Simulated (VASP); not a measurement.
# ZnS (P6_3mc) in VASP: notebook

ZnS is run at these levels: r2SCAN; tasks: single point.

Program: VASP 6.6.1. These are calculated values, not measurements. Logs are shortened: lines on timing, memory, paths and dates and some standing lists are left out, and cuts for length are marked.

**Experimental background.**

A printed reference work, monograph reports, for a bulk crystal of ZnS at 4 K: band gap 3.911 eV (direct).

How close the calculation comes is told below.

## 1. The cell of the first run

Symmetry: P6_3mc, No. 186, hexagonal system. Conventional cell: a = 3.797 Å, b = 3.797 Å, c = 12.436 Å, α = 90.00°, β = 90.00°, γ = 120.00°. Within 3.1 Å of Zn (site symmetry 3m) lie 4 S at 2.33 Å. Within 3.1 Å of Zn (site symmetry 3m) lie 4 S at 2.33 Å. S (site symmetry 3m) has 4 Zn at 2.33 Å within 3.1 Å. Within 3.1 Å of S (site symmetry 3m) lie 4 Zn at 2.33 Å.

## 2. Single point, r2SCAN

File POSCAR:

```
ZnS
1.0
    3.7970435223      0.0000000000      0.0000000000
   -1.8985217611      3.2883361495      0.0000000000
    0.0000000000      0.0000000000     12.4359706225
Zn S
4 4
Direct
    0.6666666667      0.3333333333      0.7500000000
    0.3333333333      0.6666666667      0.2500000000
    0.0000000000      0.0000000000      0.5000000000
    0.0000000000      0.0000000000      0.0000000000
    0.6666666667      0.3333333333      0.9375000000
    0.3333333333      0.6666666667      0.4375000000
    0.0000000000      0.0000000000      0.6875000000
    0.0000000000      0.0000000000      0.1875000000
```

File INCAR.step1:

```
SYSTEM = ZnS
  PREC = Accurate
  ENCUT = 520
  ISMEAR = -1
  SIGMA = 0.05
  LREAL = .FALSE.
  LASPH = .TRUE.
  NELM = 100
  NBANDS = 46
  GGA = PE
  ALGO = Normal
  EDIFF = 1E-4
  LWAVE = .TRUE.
  LCHARG = .FALSE.
```

File INCAR.step2:

```
SYSTEM = ZnS
  PREC = Accurate
  ENCUT = 520
  EDIFF = 1E-6
  ISMEAR = -1
  SIGMA = 0.05
  LREAL = .FALSE.
  LASPH = .TRUE.
  NELM = 100
  ALGO = Normal
  ISIF = 2
  LWAVE = .FALSE.
  LCHARG = .TRUE.
  METAGGA = R2SCAN
  LMIXTAU = .TRUE.
  LELF = .TRUE.
  LVHAR = .TRUE.
  NBANDS = 46
  ISTART = 1
```

File KPOINTS:

```
Automatic mesh
0
G
  8 8 3
  0 0 0
```

Potentials or basis: VASP PAW PBE potentials, release 64 (Zn, S).

Run with:

```
$ cat potpaw_PBE.64/Zn/POTCAR potpaw_PBE.64/S/POTCAR > POTCAR
$ cp INCAR.step1 INCAR
$ mpirun -np 1 vasp_std > vasp.out
$ cp INCAR.step2 INCAR
$ mpirun -np 1 vasp_std > vasp.out
```

OUTCAR:

```text
SYSTEM = ZnS
   PREC = Accurate
   ENCUT = 520
   EDIFF = 1E-6
   ISMEAR = -1
   LREAL = .FALSE.
   LASPH = .TRUE.
   NELM = 100
   ISIF = 2
   METAGGA = R2SCAN
   ISTART = 1

 ion  position               nearest neighbor table
   1  0.667  0.333  0.750-   7 2.33   7 2.33   7 2.33   5 2.33
   2  0.333  0.667  0.250-   8 2.33   8 2.33   8 2.33   6 2.33
   3  0.000  0.000  0.500-   6 2.33   6 2.33   6 2.33   7 2.33
   4  0.000  0.000  0.000-   5 2.33   5 2.33   5 2.33   8 2.33
   5  0.667  0.333  0.938-   4 2.33   4 2.33   4 2.33   1 2.33
   6  0.333  0.667  0.438-   3 2.33   3 2.33   3 2.33   2 2.33
   7  0.000  0.000  0.688-   1 2.33   1 2.33   1 2.33   3 2.33
   8  0.000  0.000  0.188-   2 2.33   2 2.33   2 2.33   4 2.33

  LATTYP: Found a hexagonal cell.
 ALAT       =     3.7970435223
 C/A-ratio  =     3.2751719988

  Lattice vectors:

 A1 = (   3.7970435223,   0.0000000000,   0.0000000000)
 A2 = (  -1.8985217611,   3.2883361495,   0.0000000000)
 A3 = (   0.0000000000,   0.0000000000,  12.4359706225)

Analysis of symmetry for initial positions (statically):
=====================================================================
 Subroutine PRICEL returns:
 Original cell was already a primitive cell.

 Routine SETGRP: Setting up the symmetry group for a
 hexagonal supercell.

 Subroutine GETGRP returns: Found 12 space group operations
 (whereof  6 operations were pure point group operations)
 out of a pool of 24 trial point group operations.

The static configuration has the point symmetry C_3v.
 The point group associated with its full space group is C_6v.

Analysis of symmetry for dynamics (positions and initial velocities):
=====================================================================
 Subroutine PRICEL returns:
 Original cell was already a primitive cell.

 Routine SETGRP: Setting up the symmetry group for a
 hexagonal supercell.

 Subroutine GETGRP returns: Found 12 space group operations
 (whereof  6 operations were pure point group operations)
 out of a pool of 24 trial point group operations.

The dynamic configuration has the point symmetry C_3v.
 The point group associated with its full space group is C_6v.

 Subroutine INISYM returns: Found 12 space group operations
[... 102 lines left out ...]
   ENCUT  =  520.0 eV  38.22 Ry    6.18 a.u.   7.06  7.06 23.12*2*pi/ulx,y,z
   NELM   =    100;   NELMIN=  2; NELMDL=  0     # of ELM steps
   EDIFF  = 0.1E-05   stopping-criterion for ELM
   LREAL  =      F    real-space projection
   EDIFFG = 0.1E-04   stopping-criterion for IOM
   NSW    =      0    number of steps for IOM
   IBRION =     -1    ionic relax: 0-MD 1-quasi-New 2-CG
   NFREE  =      0    steps in history (QN), initial steepest desc. (CG)
   ISIF   =      2    stress and relaxation
   ISYM   =      2    0-nonsym 1-usesym 2-fastsym
   POTIM  = 0.5000    time-step for ionic-motion
   TEBEG  =    0.0;   TEEND  =   0.0 temperature during run
   PSTRESS=    0.0 pullay stress
   NELECT =      72.0000    total number of electrons
   NUPDOWN=      -1.0000    fix difference up-down
   EMIN   =  10.00;   EMAX   =-10.00  energy-range for DOS
   EFERMI =   0.00;   METHOD = LEGACY
   ISMEAR =    -1;   SIGMA  =   0.05  broadening in eV -4-tet -1-fermi 0-gaus
   EFERMI_NEDOS =   21; number of points for ismear=-14 and -15
   IALGO  =     38    algorithm
   IMIX   =      4    mixing-type and parameters
     AMIX     =   0.40;   BMIX     =  1.00
     AMIX_MAG =   1.60;   BMIX_MAG =  1.00
  volume/ion in A,a.u.               =      19.41       130.98
  Fermi-wavevector in a.u.,A,eV,Ry     =   1.267122  2.394514 21.845497  1.605599
  Thomas-Fermi vector in A             =   2.400287
   LORBIT       =      0    0 simple, 1 ext, 2 COOP (PROOUT), +10 PAW based schemes
   METAGGA = R2SCAN    functional components
   LHFCALC =     F    Hartree Fock is set to
   AEXX    =    0.0000 exact exchange contribution
   IVDW    =     0    specifies the selected vdW correction
   LEPSILON=     F    determine dielectric tensor
   LRPA    =     F    only Hartree local field effects (RPA)
 non-spin polarized calculation
  energy-cutoff  :      520.00
  volume of cell :      155.27
 maximum number of plane-waves:      4204
   NGX = 15   NGY = 15   NGZ = 47

 number of electron      71.9999974 magnetization

 Free energy of the ion-electron system (eV)
  ---------------------------------------------------
  ext. energy  EPLUGINS =         0.00000000
  ---------------------------------------------------
  free energy    TOTEN  =       -75.45351989 eV

  energy without entropy =      -75.45351989  energy(sigma->0) =      -75.45351989

 E-fermi :   3.0599     XC(G=0): -10.3630

 val. band max:        1.9944373390   @ k =   0.0000   0.0000   0.0000
 cond. band min:       4.7869079789   @ k =   0.0000   0.0000   0.0000
 fundamental gap:      2.7924706400
 Fermi energy:         3.0598619244

 k-point     1 :       0.0000    0.0000    0.0000
  band No.  band energies     occupation
      1     -11.8123      2.00000
      2     -11.3741      2.00000
      3     -11.3615      2.00000
      4     -10.8371      2.00000
      5      -4.5720      2.00000
      6      -4.5682      2.00000
[... 969 lines left out ...]
     45       9.8776      0.00000
     46      10.1611      0.00000

------------------------ aborting loop because EDIFF is reached ----------------------------------------

  FORCE on cell =-STRESS in cart. coord.  units (eV):
  Direction    XX          YY          ZZ          XY          YZ          ZX
  --------------------------------------------------------------------------------------
  -------------------------------------------------------------------------------------
  Total        0.7164386      0.7164386      0.6079685      0.0000000     -0.0000000      0.0000000
  in kB        7.3924444      7.3924444      6.2732149      0.0000000     -0.0000000      0.0000000
  external PRESSURE =       7.0193679 kB  Pullay stress =       0.0000000 kB

 VOLUME and BASIS-vectors are now :
 -----------------------------------------------------------------------------
  energy-cutoff  :      520.00
  volume of cell :      155.27
      direct lattice vectors                 reciprocal lattice vectors
     3.797043522  0.000000000  0.000000000     0.263362796  0.152052581  0.000000000
    -1.898521761  3.288336150  0.000000000     0.000000000  0.304105163  0.000000000
     0.000000000  0.000000000 12.435970622     0.000000000  0.000000000  0.080411898

 POSITION                                       TOTAL-FORCE (eV/Angst)
 -----------------------------------------------------------------------------------
      1.89852      1.09611      9.32698         0.000000     -0.000000      0.000102
     -0.00000      2.19222      3.10899        -0.000000      0.000000      0.000102
      0.00000      0.00000      6.21799         0.000000      0.000000      0.025987
      0.00000      0.00000      0.00000        -0.000000     -0.000000      0.025987
      1.89852      1.09611     11.65872         0.000000      0.000000      0.016938
     -0.00000      2.19222      5.44074         0.000000      0.000000      0.016938
      0.00000      0.00000      8.54973         0.000000      0.000000     -0.043028
      0.00000      0.00000      2.33174         0.000000      0.000000     -0.043028
 -----------------------------------------------------------------------------------
    total drift:                               -0.000001     -0.000002     -0.045393

  FREE ENERGIE OF THE ION-ELECTRON SYSTEM (eV)
  ---------------------------------------------------
  free  energy   TOTEN  =       -75.4535198943 eV

  energy  without entropy=      -75.4535198943  energy(sigma->0) =      -75.45351989
```

OSZICAR.step1:

```text
N       E                     dE             d eps       ncg     rms          rms(c)
DAV:   1     0.597601465402E+03    0.59760E+03   -0.33277E+04  1840   0.190E+03
DAV:   2     0.532761378136E+02   -0.54433E+03   -0.52298E+03  1840   0.442E+02
DAV:   3    -0.251817421979E+02   -0.78458E+02   -0.77318E+02  2026   0.154E+02
DAV:   4    -0.289915622946E+02   -0.38098E+01   -0.37931E+01  2260   0.339E+01
DAV:   5    -0.290493333811E+02   -0.57771E-01   -0.57737E-01  2170   0.428E+00    0.143E+01
DAV:   6    -0.273034514276E+02    0.17459E+01   -0.36009E+00  2848   0.420E+01    0.110E+01
DAV:   7    -0.274215269585E+02   -0.11808E+00   -0.47415E+00  2060   0.858E+00    0.404E+00
DAV:   8    -0.273411950617E+02    0.80332E-01   -0.28015E-01  2334   0.450E+00    0.132E+00
DAV:   9    -0.273375320477E+02    0.36630E-02   -0.94133E-02  2372   0.259E+00    0.413E-01
DAV:  10    -0.273376651260E+02   -0.13308E-03   -0.36917E-03  2180   0.773E-01    0.233E-01
DAV:  11    -0.273380986874E+02   -0.43356E-03   -0.72277E-04  1924   0.241E-01    0.114E-01
DAV:  12    -0.273381383259E+02   -0.39639E-04   -0.13272E-04  1476   0.200E-01
   1 F= -.27338138E+02 E0= -.27338138E+02  d E =-.446467E-10
```

It took 3.7 min on 1 thread of Intel Xeon 6975P-C (Granite Rapids), shared host; peak memory 0.34 GiB.

What came out:

```yaml
Free_energy: -75.4535 eV
Pressure: 0.7 GPa
Largest_force: 0.043 eV/Å
Band_gap_on_the_k_mesh: 2.79 eV
```

Forces on the atoms (eV/Å):
```
Zn   0.000  0.000  0.000
Zn   0.000  0.000  0.000
Zn   0.000  0.000  0.026
Zn   0.000  0.000  0.026
S    0.000  0.000  0.017
S    0.000  0.000  0.017
S    0.000  0.000 -0.043
S    0.000  0.000 -0.043
```

Stress tensor (GPa, compression positive):
```
0.74 0.00 0.00
0.00 0.74 0.00
0.00 0.00 0.63
```

Caveat: the PAW data sets were made with another functional, which shifts forces and pressure a little.

## 3. Single point, r2SCAN

This run uses another cell than the first one, of 19.81 Å³/atom.

POSCAR, as its differences from that of step 2:

```diff
@@ -2,5 +2,5 @@
 1.0
-    3.7970435223      0.0000000000      0.0000000000
-   -1.8985217611      3.2883361495      0.0000000000
-    0.0000000000      0.0000000000     12.4359706225
+    3.8227000000      0.0000000000      0.0000000000
+   -1.9113500000      3.3105553110      0.0000000000
+    0.0000000000      0.0000000000     12.5200000000
 Zn S
```

File INCAR.step1:

```
PREC = Accurate
ENCUT = 520
ISMEAR = -1
SIGMA = 0.05
LREAL = False
LASPH = True
NELM = 80
NBANDS = 46
GGA = PE
ALGO = Normal
EDIFF = 1E-4
LWAVE = True
LCHARG = False
```

File INCAR.step2:

```
PREC = Accurate
ENCUT = 520
EDIFF = 1E-6
ISMEAR = -1
SIGMA = 0.05
LREAL = False
LASPH = True
NELM = 80
ALGO = Normal
ISIF = 2
LWAVE = False
LCHARG = True
METAGGA = R2SCAN
LMIXTAU = True
LELF = True
LVHAR = True
NBANDS = 46
ISTART = 1
```

File KPOINTS:

```
regular mesh
0
Gamma
  8 8 3
```

Potentials or basis: VASP PAW PBE potentials, release 64 (Zn, S).

Run with:

```
$ cat potpaw_PBE.64/Zn/POTCAR potpaw_PBE.64/S/POTCAR > POTCAR
$ cp INCAR.step1 INCAR
$ mpirun -np 1 vasp_std > vasp.out
$ cp INCAR.step2 INCAR
$ mpirun -np 1 vasp_std > vasp.out
```

It took 4 min on 1 thread of Intel Xeon 6975P-C (Granite Rapids), shared host; peak memory 0.34 GiB.

The run converged. Its results:

| Property | Result |
| --- | --- |
| Free energy | -75.4506 eV |
| Pressure | -0.9 GPa |
| Largest force | 0.032 eV/Å |
| Band gap on the k mesh | 2.70 eV |

Forces on the atoms (eV/Å):
```
Zn   0.000  0.000  0.004
Zn   0.000  0.000  0.004
Zn   0.000  0.000  0.004
Zn   0.000  0.000  0.004
S    0.000  0.000  0.024
S    0.000  0.000  0.024
S    0.000  0.000 -0.032
S    0.000  0.000 -0.032
```

Stress tensor (GPa, compression positive):
```
-0.82  0.00  0.00
 0.00 -0.82  0.00
 0.00  0.00 -0.95
```

Levels at points of the mesh, in eV from the valence-band top:
| k point | band 32 | band 33 | band 34 | band 35 | band 36 | band 37 | band 38 | band 39 | band 40 | band 41 |
| --- | --- | --- | --- | --- | --- | --- | --- | --- | --- | --- |
| (0.00, 0.00, 0.00) | -0.46 | -0.46 | -0.04 | 0.00 | 0.00 | 2.70 | 3.70 | 3.92 | 4.17 | 6.85 |
| (0.50, 0.00, 0.00) | -1.63 | -1.63 | -1.61 | -1.13 | -0.89 | 3.75 | 3.75 | 4.18 | 4.77 | 5.33 |

Caveat: the PAW data sets were made with another functional, which shifts forces and pressure a little.

(Part 1 of 2 ends here.)
